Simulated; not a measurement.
# TePd (F-43m): reference runs

Aim: a first look at TePd with PBE, on the cell as given.

Everything below comes from runs of the program. Logs are shortened: lines on timing, memory, paths and dates and some standing lists are left out, and cuts for length are marked.

## 1. Starting point

It takes space group F-43m (No. 216, cubic). Conventional cell: a = 6.621 Å, b = 6.621 Å, c = 6.621 Å, α = 90.00°, β = 90.00°, γ = 90.00°. Pd (site symmetry -43m) is surrounded by 4 Te at 2.87 Å. Te (site symmetry -43m) has 4 Pd at 2.87 Å as nearest neighbours.

Measurements of this composition are mostly on another form, of space group No. 194.

## 2. Single point, PBE

Input file input.yaml:

```yaml
crystal:
  lattice:
    - [0.0, 3.31059896, 3.31059896]
    - [3.31059896, 0.0, 3.31059896]
    - [3.31059896, 3.31059896, 0.0]
  atoms:
    - { symbol: Pd, position: [0.0, 0.0, 0.0] }
    - { symbol: Te, position: [0.25, 0.25, 0.25] }
kpoints:
  mp_grid: { grid: [7, 7, 7] }
scf:
  occupations: { method: fermi_dirac, width: 0.05 }
hamiltonian:
  xc: pbe
  pseudopotentials: { kind: all_electron, lapw: { basis_error: 0.001 } }
output:
  forces: true
  stress: true
  eigenvalues: true
  populations: true
```

Potentials or basis: all-electron LAPW, scalar-relativistic.

On the command line:

```
dft run input.yaml --threads 1 --pin off --max-ram 3072MiB --backend cpu --events-out ev --progress --plain --runs-dir out
```

Log:

```text
Warning: RAYON_NUM_THREADS=1 ignored (pool sized by the plan → 1); use --threads N
Pd: projections on atomic orbitals take those of the free atom 1s2 2s2 2p6 3s2 3p6 3d10 4s2 4p6 4d10, of charge +0.00 (hamiltonian.pseudopotentials.projection_atoms)
Te: projections on atomic orbitals take those of the free atom 1s2 2s2 2p6 3s2 3p6 3d10 4s2 4p6 4d10 5s2 5p4, of charge +0.00 (hamiltonian.pseudopotentials.projection_atoms)
LAPW: plane waves up to 7.916 Å⁻¹, error target 1.0e-3 eV per atom; small_component_spin mean_spin; Pd in spheres of 1.445 Å, 18 of its electrons in bands, Dirac shells []; Te in spheres of 1.422 Å, 24 of its electrons in bands, Dirac shells [] (how accurate: hamiltonian.pseudopotentials.lapw.basis_error, Limitations)
Engine: dft, aarch64-unknown-linux-gnu
Pseudopotentials: kind: all_electron
Pseudopotential: Pd, LAPW, valence charge 18, lapw/all_electron/scalar/gaussian/Pd, Koelling and Harmon's equation, gaussian nucleus
Pseudopotential: Te, LAPW, valence charge 24, lapw/all_electron/scalar/gaussian/Te, Koelling and Harmon's equation, gaussian nucleus
Functional definition: PBE
  parameter kappa = 0.804
  parameter beta = 0.06672455060314922
  exchange = pbe_x(kappa = kappa, mu = beta*pi^2/3)
  correlation = pbe_c(beta = beta)
Crystal: 2 atoms, lattice volume = 72.569 Å³
Basis set: ecut = 238.72767800436006 eV, 609 PW (Γ), exchange–correlation at level 2
Bands: 26, of which v1, the nominal top of the filled ones, is band 21 counted from 1 (20 counted from 0)
Symmetry: 24 space group operations
Space group: F-43m (ITA 216), of the structure as read, at distance tolerance 4.2e-5 Å
k-points: 20 of 343 (time reversal used)
Non-local potential: Pd, projectors of the file, none
Non-local potential: Te, projectors of the file, none
Initial density: superposition of atomic densities (chi_scale 0.1, normalization cell, long waves kept (reshape's long-wave potential 0.00 eV rms))
Initial wavefunctions: plane waves of lowest kinetic energy (no species holds an atomic orbital)
Functional: x = pbe(κ = 0.804, μ = 0.2195149727645171), c = pbe(β = 0.06672455060314922)
iter 1 solved again at ethr=8.13e-3 eV; its pass at ethr=1.00e-1 eV (dr2=3.42e0 eV) is discarded
SCF iter   1: F=—  HF=-322192.647963 eV  |F-HF|=—  |Δ(HF+E_count)|=         —  Δρ=4.72e-2  dr2=3.42e0  ethr=8.13e-3  ⟨swp⟩=2.0  Hψ=3366  notcnv=0
preconditioner: auto → LDOS  [metal: Δε(μ)=0.031 eV  Ē_g=7.330 eV  σ=0.050 eV  W_gap=0.16  n_scr=14 (ndim 8)  ℏωp=17.4 eV  f_vac=0.263  D(μ)=3.80/eV (n_scr^D=26)  β→1.0]
SCF iter   2: F=—  HF=-322190.782895 eV  |F-HF|=—  |Δ(HF+E_count)|=    1.87e0  Δρ=2.28e-2  dr2=8.17e-1  ethr=8.13e-3  ⟨swp⟩=2.0  Hψ=1589  notcnv=0
SCF iter   3: F=—  HF=-322190.889096 eV  |F-HF|=—  |Δ(HF+E_count)|=   1.06e-1  Δρ=8.23e-3  dr2=1.13e-1  ethr=1.94e-3  ⟨swp⟩=3.0  Hψ=1650  notcnv=0
iter 4 solved again at ethr=3.95e-6 eV; its pass at ethr=2.69e-4 eV (dr2=1.66e-3 eV) is discarded
SCF iter   4: F=—  HF=-322190.713628 eV  |F-HF|=—  |Δ(HF+E_count)|=         —  Δρ=1.22e-3  dr2=1.65e-3  ethr=3.95e-6  ⟨swp⟩=2.0  Hψ=2680  notcnv=0
the basis was enlarged: its passes take 85.2 KiB over the memory plan, 1 of 1 planned eigensolver slots
SCF iter   5: F=—  HF=-322190.712464 eV  |F-HF|=—  |Δ(HF+E_count)|=   1.16e-3  Δρ=4.07e-4  dr2=1.22e-4  ethr=3.92e-6  ⟨swp⟩=2.4  Hψ=1512  notcnv=0
SCF iter   6: F=—  HF=-322190.712461 eV  |F-HF|=—  |Δ(HF+E_count)|=   2.44e-6  Δρ=1.43e-4  dr2=1.81e-5  ethr=2.91e-7  ⟨swp⟩=2.9  Hψ=1550  notcnv=0
SCF iter   7: F=—  HF=-322190.712468 eV  |F-HF|=—  |Δ(HF+E_count)|=   6.16e-6  Δρ=5.19e-5  dr2=3.30e-6  ethr=4.31e-8  ⟨swp⟩=2.9  Hψ=1539  notcnv=0
SCF iter   8: F=—  HF=-322190.712469 eV  |F-HF|=—  |Δ(HF+E_count)|=   1.46e-6  Δρ=1.23e-5  dr2=2.62e-7  ethr=7.85e-9  ⟨swp⟩=3.0  Hψ=1562  notcnv=0
SCF iter   9: F=-322190.712469 eV  HF=-322190.712469 eV  |F-HF|=1.92e-9  |Δ(HF+E_count)|=   2.97e-8  Δρ=2.25e-6  dr2=7.29e-9  ethr=6.23e-10  ⟨swp⟩=2.8  Hψ=1523  notcnv=0
SCF 1 converged in 9 iterations: F = -322190.712469 eV  dr2 = 7.29e-9
SCF converged after 9 iterations
Free energy (F): -322190.712469 eV
Harris-Foulkes:  -322190.712469 eV  (|F-HF|=1.92e-9)
Internal energy: -322190.688953 eV  (E = F + TS)
E sigma→0 (E₀):  -322190.700711 eV
Entropy (-TS):   -0.023516 eV (-11.758 meV/atom)
Fermi energy:    7.382177 eV
--- Per-component energies (eV) ---
  E_band       = -1545.163420
  E_kinetic    = 338538.419274
  E_xc         = -8710.589581
  E_electrostatic = -652018.518646  (all electrons and nuclei)
  E_smearing   = -0.023516  (= −TS)
  E_closure    = 0.000000  (closes the sum)
  E_atoms      = -322184.197872  (free atoms, spherical and without spin; not in F)
  Σ components = -322190.712469   (vs F -322190.712469, Δ=0.00e0)
  Basis errors (estimates in eV, not in F): energy 4.3e-4 per atom: plane waves 3.9e-4 (2.3e-4 summed), levels above the bands 3.3e-70, relativity 5.5e-8, radial functions 3.7e-5, core shells 1.4e-6; eigenvalues (radial functions only) 7.1e-7; not estimated: angular momenta, meshes, grids; target (lapw.basis_error) 1.0e-3; muffin-tin radii Pd 1.445 Å, Te 1.422 Å
--- Forces (eV/Å), atoms counted from 1 ---
  atom   1  Pd     0.00000000    -0.00000000     0.00000000
  atom   2  Te     0.00000000    -0.00000000     0.00000000
  max |Σ_I F_I| component: 3.12e-17 eV/Å
--- Stress (GPa, compression-positive) ---
       -9.019406      -0.000000       0.000000
       -0.000000      -9.019406      -0.000000
        0.000000      -0.000000      -9.019406
  P = ⅓ Tr σ = -9.0194 GPa (-90.194 kbar)
--- Band table (eV; the first three rows and the last of 20) ---
  k-point 0: bands = ["-151.9915", "-102.0242", "-102.0242", "-102.0242", "-76.2826", "-42.0241", "-42.0241", "-42.0241", "-29.3272", "-29.3272", "-29.3272", "-29.3249", "-29.3249", "-3.5126", "4.3280", "4.3280", "4.3280", "5.6060", "5.6060", "8.7162", "8.7162", "8.7162", "9.3845", "13.3310", "13.3310", "13.3310"]
  k-point 1: bands = ["-151.9915", "-102.0242", "-102.0242", "-102.0242", "-76.2826", "-42.0242", "-42.0241", "-42.0241", "-29.3273", "-29.3272", "-29.3272", "-29.3249", "-29.3249", "-3.4468", "4.2570", "4.3643", "4.3643", "5.5990", "5.5990", "7.7534", "8.5485", "8.5485", "10.1800", "13.1573", "13.5666", "13.5666"]
  k-point 2: bands = ["-151.9915", "-102.0242", "-102.0242", "-102.0242", "-76.2826", "-42.0243", "-42.0241", "-42.0241", "-29.3274", "-29.3272", "-29.3272", "-29.3248", "-29.3248", "-3.2916", "4.1326", "4.4418", "4.4418", "5.6026", "5.6026", "6.6061", "8.1956", "8.1956", "10.6383", "13.7438", "13.8707", "13.8707"]
  k-point 19: bands = ["-151.9915", "-102.0242", "-102.0242", "-102.0242", "-76.2826", "-42.0243", "-42.0243", "-42.0242", "-29.3276", "-29.3273", "-29.3270", "-29.3248", "-29.3247", "-3.0234", "4.2175", "4.4512", "4.8174", "5.5052", "5.6950", "5.9580", "6.3745", "7.0511", "12.3600", "13.0967", "14.2760", "15.0339"]
--- Löwdin populations: 2 sites ---
  site symbol       q [e]
     0     Pd     45.2341
     1     Te     52.5410
  spilling = 0.002294 (of n_electrons = 98.000000)
```

Wall time 29 s (1 thread of Arm Neoverse N1, shared host); peak memory 0.33 GiB.

What came out:

```yaml
Free_energy: -322190.7125 eV
Pressure: -9.0 GPa
Band_gap_on_the_k_mesh: none (metal or under the smearing width)
Loewdin_charges: Pd +0.77; Te -0.54 e
```

Caveat: the atomic charges don't sum to the cell's charge. The run has no spin-orbit coupling, so splittings on Te are missing.
